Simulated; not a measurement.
## FeF3 in the ReO3-type structure

The computed numbers are results of PBE, scalar-relativistic (collinear spin) in a plane-wave PAW code at 420 eV, Γ-centred 8×8×4 mesh, 0.05 eV Gaussian smearing. The datasets are the program's generated set soft_2.

```
CELL_PARAMETERS angstrom
3.88992 0.00000 3.88992
0.00000 3.88992 3.88992
0.00000 0.00000 7.77985
ATOMIC_POSITIONS crystal
Fe 0.00000 0.00000 0.00000
F 0.50000 0.00000 0.75000
F 0.00000 0.00000 0.25000
F 0.00000 0.50000 0.75000
Fe 0.00000 0.00000 0.50000
F 0.50000 0.00000 0.25000
F 0.00000 0.00000 0.75000
F 0.00000 0.50000 0.25000
```

The start was a prototype's sites filled with these elements. The Crystallography Open Database lists the compound in space groups R-3c, Fd-3m, so this is a trial structure. The ideal cubic cell shuts out tilts of the octahedra, which such structures often take.

Magnetic state: antiferromagnetic, site spin moments Fe 3.82, -3.82 μB.

The run above is the reference. The same cell was run again with other input settings; several of them aren't fit for production, so the rows show the settings' effect and aren't properties of the material.

| keys changed | outcome | ΔE (meV/atom) | P (GPa) | gap on the mesh (eV) | cell moment (μB) | largest force component (eV/Å) | SCF iterations | rough core-seconds | new warnings |
| --- | --- | --- | --- | --- | --- | --- | --- | --- | --- |
| none (reference) | converged | 0.0 | 0.0 | 1.87 | 0.00 | 0.000 | – | – | – |
| scf.occupations.method: "gaussian" → "methfessel_paxton"; scf.occupations.width: 0.05 → 0.2; scf.convergence.dr2_threshold: 0.0001 | converged | 0.0 | 0.0 | 1.88 | 0.00 | 0.000 | 10 | 11 | force scf threshold loose; given moment on shells; stress scf threshold loose |
| scf.convergence.dr2_threshold: 1e-09; hamiltonian.dispersion: "d3bjatm" | converged | – | -0.7 | 1.87 | 0.00 | 0.000 | 12 | 15 | dispersion switch in reach; given moment on shells; stress scf threshold loose |
| scf.occupations.method: "gaussian" → "fermi_dirac"; scf.occupations.width: 0.05 → 0.3 | converged | 13.3 | -0.2 | 1.82 | 0.00 | 0.000 | 12 | 13 | given moment on shells |
| scf.eigensolver.kind: "davidson"; basis.precision: "f64"; scf.initial_density.chi_scale: 0.1 | converged | 0.0 | 0.0 | 1.87 | 0.00 | 0.000 | 12 | 19 | given moment on shells |
| scf.n_extra_bands: 16 | converged | 0.0 | 0.0 | 1.87 | 0.00 | 0.000 | 12 | 16 | given moment on shells |

These changes also left energy (to 0.1 meV/atom), pressure, gap, moment and forces as in the reference: scf.lower_state_search: "standard"; scf.algorithm: "direct_min".

ΔE is the energy with the smearing extrapolated to zero. It is left out where the change alters the Hamiltonian or the spin treatment. The varied runs start from atomic densities (corrected by the program's trained start where that serves), with the default search for lower states unless a row changes it, while the reference went on from a saved state, so a magnet may end in another state whatever the setting.

Task: What happens with these changes: hamiltonian.xc: "pbe" → "lda"; accuracy: "medium"?

Result: outcome converged, P (GPa) -7.9, gap on the mesh (eV) 1.56, cell moment (μB) 0.00, largest force component (eV/Å) 0.000, SCF iterations 11, rough core-seconds 11, new warnings given moment on shells.

The pair part of a dispersion correction pulls inward (a three-body part mostly pushes out), and in metals and ionic crystals with large ions it often overbinds.

1 further run (cut off, refused for memory, with changed atoms or starts, or in doubt) is left out.

Of the reference: Semilocal functionals underestimate band gaps, commonly by a third or more. The run wasn't fully tested for a lower electronic state. Site moments are of spin, integrated over atomic spheres.

Hardware used for the timed runs behind this: 2 threads of Arm Neoverse V2. The hosts were shared, and the program was a development build.
